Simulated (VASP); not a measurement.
# InP: GW band gap, scheme by scheme

InP, F-43m (no. 216), 2 atoms in the cell. PBE, GW; PAW potentials In_d_GW, P_GW (PBE set).

| GW scheme | Iterations | Frequency points | Quasiparticle gap on the mesh (eV) | Gap of the starting point on the mesh (eV) | Quasiparticle gap at the zone centre (eV) | Starting gap at the zone centre (eV) | Correction of the gap between the band edges on the mesh (eV) |
|---|---|---|---|---|---|---|---|
| G0W0 low-scaling | 1 | 12 | 1.21 | 0.69 | 1.21 | 0.69 | 0.51 |
| G0W0 | 1 | 48 | 1.23 | 0.69 | 1.23 | 0.69 | 0.54 |
| evGW | 4 | 48 | 1.42 | 0.69 | 1.42 | 0.69 | 0.73 |
| QSGW | 5 | 48 | 1.82 | 0.69 | 1.82 | 0.69 | 1.12 |

Limits: spin-orbit coupling is left out, which changes the gap somewhat with In; the gaps are those between levels on the mesh, so a band edge that lies off it isn't seen.

## Input of the first row

INCAR.step1:
```
PREC = Accurate
ENCUT = 350
ISMEAR = 0
SIGMA = 0.05
LASPH = T
LREAL = F
GGA = PE
ALGO = Normal
EDIFF = 1E-8
NELM = 150
LWAVE = T
LCHARG = F
KPAR = 4
```

INCAR.step2, as INCAR.step1 but for:
```
- ALGO = Normal
- NELM = 150
+ ALGO = Exact
+ NELM = 1
+ ISTART = 1
+ NBANDS = 240
+ LOPTICS = T
```

INCAR.step3:
```
PREC = Accurate
ENCUT = 350
ISMEAR = 0
SIGMA = 0.05
LASPH = T
LREAL = F
GGA = PE
ALGO = G0W0R
NBANDS = 240
NBANDSGW = 13
ENCUTGW = 160
NOMEGA = 12
PRECFOCK = Fast
ISTART = 1
LWAVE = F
LCHARG = F
MAXMEM = 1800
LFOCKSTD = T
```

KPOINTS:
```
k-points
0
Gamma
  4 4 4
```

POSCAR:
```
InP
1.0
    0.0000000000      2.9305000000      2.9305000000
    2.9305000000      0.0000000000      2.9305000000
    2.9305000000      2.9305000000      0.0000000000
In P
1 1
Direct
    0.0000000000      0.0000000000      0.0000000000
    0.7500000000      0.7500000000      0.7500000000
```

Commands (each step's output is kept before the next begins):
```
cat potpaw_PBE.64/In_d_GW/POTCAR potpaw_PBE.64/P_GW/POTCAR > POTCAR
cp INCAR.step1 INCAR
mpirun -np 4 vasp_std > vasp.out
cp INCAR.step2 INCAR
mpirun -np 4 vasp_std > vasp.out
cp INCAR.step3 INCAR
mpirun -np 4 vasp_std > vasp.out
```

Changes of the last row against the first:
```
(step 3)
- ALGO = G0W0R
- NBANDSGW = 13
- NOMEGA = 12
- MAXMEM = 1800
- LFOCKSTD = True
+ ALGO = QPGW
+ NBANDSGW = 19
+ NOMEGA = 48
+ NELMGW = 5
+ LOPTICS = True
+ LPEAD = True
+ KPAR = 4
```

VASP 6.6.1 took 2234 s on 4 cores (AMD EPYC 7R43 (Zen 3)), a shared host.
